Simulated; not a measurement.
**Nuclear-site quantities of AgBr as the cell is scaled**

```
CELL_PARAMETERS angstrom
0.00000 3.15654 3.15654
3.15654 0.00000 3.15654
3.15654 3.15654 0.00000
ATOMIC_POSITIONS crystal
Ag 0.00000 0.00000 0.00000
Br 0.25000 0.25000 0.25000
```

Atom numbers follow the list: Ag1, Br2.

The conventional cell has a = 6.313 Å, b = 6.313 Å, c = 6.313 Å, α = 90.00°, β = 90.00°, γ = 90.00°. Around Ag (atom 1) lie 4 Br at 2.73 Å. Br (atom 2) is surrounded by 4 Ag at 2.73 Å.

The cell was built from the zincblende type and relaxed in the same program, and has space group F-43m; it needn't be a known or the stable phase.

These are results of DFT, PBE, all-electron PAW with datasets made for the crystal, scalar-relativistic, not measurements.

Numerical set-up: a Γ-centred 10×10×10 k mesh, Fermi–Dirac smearing of 0.05 eV, cutoff 240 eV (chosen by the program for this cell), no spin polarisation.

The contact density is the mean electron density over the nuclear volume; its changes follow the s electrons' response to bonding and compression. Changes below are taken from the unscaled cell, where it is 948360 e/Å³ at Ag1, 293317 e/Å³ at Br2.

The datasets are made afresh for each cell, so very small changes are uncertain.

Question: Does compression raise or lower the contact density at Br2?

Answer: It lowers it, by 0.87 e/Å³ over the whole range.

Question: Tabulate the changes with volume.

Answer: 
```csv
V/V(cell),P (GPa),Δρ(0) Ag1 (e/Å³),Δρ(0) Br2 (e/Å³)
0.9500,1.6,3.65,-0.48
1.0000,0.0,0.00,0.00
1.0500,-1.2,-3.27,0.39
```

Timing: 3 timed runs behind this (inputs of 2 atoms) took 8.2 to 16 s of wall time each, on one thread (processor not recorded). The program was a development build.
